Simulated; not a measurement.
# SnBi₂O₅: competing structures

Theory: DFT PBE, scalar-relativistic, plane waves, PAW. Settings: cutoff 420 eV, Γ-centred meshes spaced at most about 0.3 Å⁻¹ (2π included), Gaussian smearing. No spin polarisation.

Energies over the elements count from the elements' standard structures at the same level (O₂ as a molecule), with no fitted energy shifts. The references include grey tin.

These are static total energies at zero pressure. Larger cells and other orderings weren't all tried, so the list isn't exhaustive. No dispersion correction is applied, so the spacing and binding between layers, chains or molecules are poorly described (I4mm, Amm2), and this can change margins and order among such cells. Spin–orbit coupling, which can matter for Bi, is left out. Kohn–Sham gaps at this level usually fall short of measured ones. The missing spin–orbit coupling can work the other way here.

Invented guesses were relaxed alike, and ends that match in structure were merged. ΔE counts from the first row. Coordination counts O atoms around Bi and Sn (those within 1.25 times the shortest such distance or 1.15 times the sum of covalent radii, 1.27 where that leaves under three; a plus sign parts nearer from farther groups). The ends were matched against large subsets of the Crystallography Open Database and the Materials Project, so a missing match doesn't prove that a structure is unreported.

| # | reached from | type and space group | atoms | Å³/atom | coordination | ΔE (meV/atom) | gap on mesh (eV) | in databases |
| --- | --- | --- | --- | --- | --- | --- | --- | --- |
| 1 | a cell proposed by chemical analogy | Cmcm (No. 63) | 16 | 17.4 | Sn 6, Bi 6 | 0 | 1.88 | no match |
| 2 | a cell proposed by chemical analogy | Cmc2_1 (No. 36) | 16 | 16.7 | Sn 4, Bi 5 | 9 | 1.70 | no match |
| 3 | Tb2Mg5Ag type (R-3m) | R-3m (No. 166) | 8 | 14.1 | Sn 8, Bi 4+3 | 98 | 1.49 | no match |
| 4 | Sr2H5Rh type (I4mm) | I4mm (No. 107) | 8 | 19.8 | Sn 5, Bi 4 | 111 | 1.62 | no match |
| 5 | a cell proposed by chemical analogy | I-4m2 (No. 119) | 8 | 15.3 | Sn 4+4, Bi 2+4 | 124 | 0.80 | no match |
| 6 | random cell | Amm2 (No. 38) | 8 | 29.6 | Sn 5, Bi 3 | 177 | 2.09 | no match |

The lowest: Space group Cmcm (No. 63), orthorhombic, a = 4.170 Å, b = 12.403 Å, c = 10.738 Å. Around Sn lie 2 O at 2.03 Å and 4 O at 2.16–2.21 Å; Bi has 1 O at 2.20 Å, 4 O at 2.33–2.49 Å and 1 O at 2.65 Å; O on a site of symmetry m is surrounded by 1 Sn at 2.21 Å, 3 Bi at 2.33–2.41 Å and 5 O at 2.74–2.88 Å; O on a second site of symmetry m is surrounded by 1 Sn at 2.03 Å, 1 Bi at 2.20 Å, 1 Bi at 2.49 Å and 2 O at 2.74–2.80 Å; around O on a site of symmetry m2m lie 2 Sn at 2.16 Å, 2 Bi at 2.65 Å and 4 O at 2.84 Å. Its energy over the elements is −1.292 eV/atom. It lies below the elements, which doesn't yet make it stable against other compounds or structures. An observed structure of this formula, if there is one, may be missing.

```cif
data_structure
_symmetry_space_group_name_H-M 'Cmcm'
_symmetry_Int_Tables_number 63
_cell_length_a 4.1698
_cell_length_b 12.4026
_cell_length_c 10.7378
_cell_angle_alpha 90.000
_cell_angle_beta 90.000
_cell_angle_gamma 90.000
_cell_volume 555.33
loop_
_atom_site_label
_atom_site_type_symbol
_atom_site_symmetry_multiplicity
_atom_site_Wyckoff_symbol
_atom_site_fract_x
_atom_site_fract_y
_atom_site_fract_z
_atom_site_occupancy
Sn1 Sn 4 c 0.50000 0.32975 0.75000 1
Bi1 Bi 8 f 0.00000 0.13890 0.92949 1
O1 O 8 f 0.50000 0.22175 0.91360 1
O2 O 8 f 0.50000 0.44169 0.88825 1
O3 O 4 c 0.00000 0.28542 0.75000 1
```

The second: Space group Cmc2_1 (No. 36), orthorhombic, a = 16.639 Å, b = 5.729 Å, c = 5.615 Å. Sn has 4 O at 1.96–2.02 Å; Bi has 5 O at 2.17–2.46 Å and 1 O at 2.74 Å; O on a site of symmetry m is surrounded by 2 Sn at 2.00–2.02 Å; around O on a site of symmetry 1 lie 1 Sn at 1.96 Å and 2 Bi at 2.44–2.46 Å; 1 more site not described. Counting O atoms around Bi and Sn, the first has Sn 6, Bi 6 and the second has Sn 4, Bi 5. Cells relaxed within their symmetry can be saddle points.

```xyz
16
Lattice="8.3197 -2.8645 0.0000 8.3197 2.8645 0.0000 0.0000 0.0000 5.6148" Properties=species:S:1:pos:R:3 pbc="T T T"
Sn    8.3197   -1.7110    4.1785
Sn    8.3197    1.7110    1.3711
Bi    5.4319   -1.1838    1.6117
Bi    5.4319    1.1838    4.4191
Bi   11.2076    1.1838    4.4191
Bi   11.2076   -1.1838    1.6117
O     8.3197   -2.1943    0.5096
O     6.6293   -0.8487    3.7080
O    10.0102   -0.8487    3.7080
O     8.3197    2.1943    3.3170
O     6.6293    0.8487    0.9006
O    10.0102    0.8487    0.9006
O    12.4655    0.1241    2.8078
O    12.4655   -0.1241    0.0004
O     4.1740    0.1241    2.8078
O     4.1740   -0.1241    0.0004
```

Some candidate types were left out of the draw beforehand, so a known form may be missing.
